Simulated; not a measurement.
Computed with DFT PBE, scalar-relativistic, plane waves, PAW. The screen uses 420 eV, coarse Γ-centred meshes (up to 0.6 Å⁻¹ on the start cell), Gaussian smearing of 0.2 eV, tolerances of 0.08 eV/Å and 0.8 GPa and 16 steps at most, with the symmetry of each start kept. No spin polarisation. Energies are free energies per atom, good to about 0.1 eV/atom between metallic cells, end volumes are rough, and groups of ends are read at 0.1 Å.

Two trial cells of Ba3Mg2, not yet relaxed:

A.

```cif
data_structure
_symmetry_space_group_name_H-M 'Cmmm'
_symmetry_Int_Tables_number 65
_cell_length_a 5.1988
_cell_length_b 7.2859
_cell_length_c 9.3283
_cell_angle_alpha 90.000
_cell_angle_beta 90.000
_cell_angle_gamma 90.000
_cell_volume 353.34
loop_
_atom_site_label
_atom_site_type_symbol
_atom_site_symmetry_multiplicity
_atom_site_Wyckoff_symbol
_atom_site_fract_x
_atom_site_fract_y
_atom_site_fract_z
_atom_site_occupancy
Ba1 Ba 4 k 0.00000 0.00000 0.19036 1
Ba2 Ba 2 b 0.50000 0.00000 0.00000 1
Mg1 Mg 2 d 0.00000 0.00000 0.50000 1
Mg2 Mg 2 c 0.50000 0.00000 0.50000 1
```

B.

```cif
data_structure
_symmetry_space_group_name_H-M 'P6/mmm'
_symmetry_Int_Tables_number 191
_cell_length_a 5.1132
_cell_length_b 5.1132
_cell_length_c 7.1433
_cell_angle_alpha 90.000
_cell_angle_beta 90.000
_cell_angle_gamma 120.000
_cell_volume 161.74
loop_
_atom_site_label
_atom_site_type_symbol
_atom_site_symmetry_multiplicity
_atom_site_Wyckoff_symbol
_atom_site_fract_x
_atom_site_fract_y
_atom_site_fract_z
_atom_site_occupancy
Ba1 Ba 2 c 0.33333 0.66667 0.00000 1
Ba2 Ba 1 a 0.00000 0.00000 0.00000 1
Mg1 Mg 2 e 0.00000 0.00000 0.37063 1
```

**Question.** Does the order of the two change on relaxation?

**Answer.** As given, A is lower by 1.70 eV/atom. Relaxed, A is lower by 0.58 eV/atom, so the order holds. A goes from Cmmm at 35.3 Å³/atom to P4/mmm at 50.3 Å³/atom and gains 0.63 eV/atom. B goes from P6/mmm at 32.3 Å³/atom to P6/mmm at 90.4 Å³/atom and gains 1.76 eV/atom. The closest pair in A goes from Mg–Mg at 2.60 Å to Mg–Mg at 3.05 Å. The closest pair in B goes from Mg–Mg at 1.85 Å to Mg–Mg at 3.04 Å. At the end: counting all near atoms (those within 1.25 times the shortest distance at each site; a plus sign parts nearer from farther groups; a slash parts the counts of unlike sites), A has Ba 1/12, Mg 4/6 and B has Ba 6/2+6, Mg 1+1. The lowest end among all the guesses of this search lies 0.17 eV/atom under the better of the two.

Timing: of two of the runs behind this (PBE cell relaxation; inputs of 5 atoms), the shorter took 75 s of wall time and the longer 84 s, on one thread of Arm Neoverse V1. Launch command: `dft run input.yaml --threads 1 --pin off --max-ram 2560MiB --backend cpu --events-out ev --progress --plain --runs-dir out`. The hosts were shared, so the times are rough. The program was a development build.
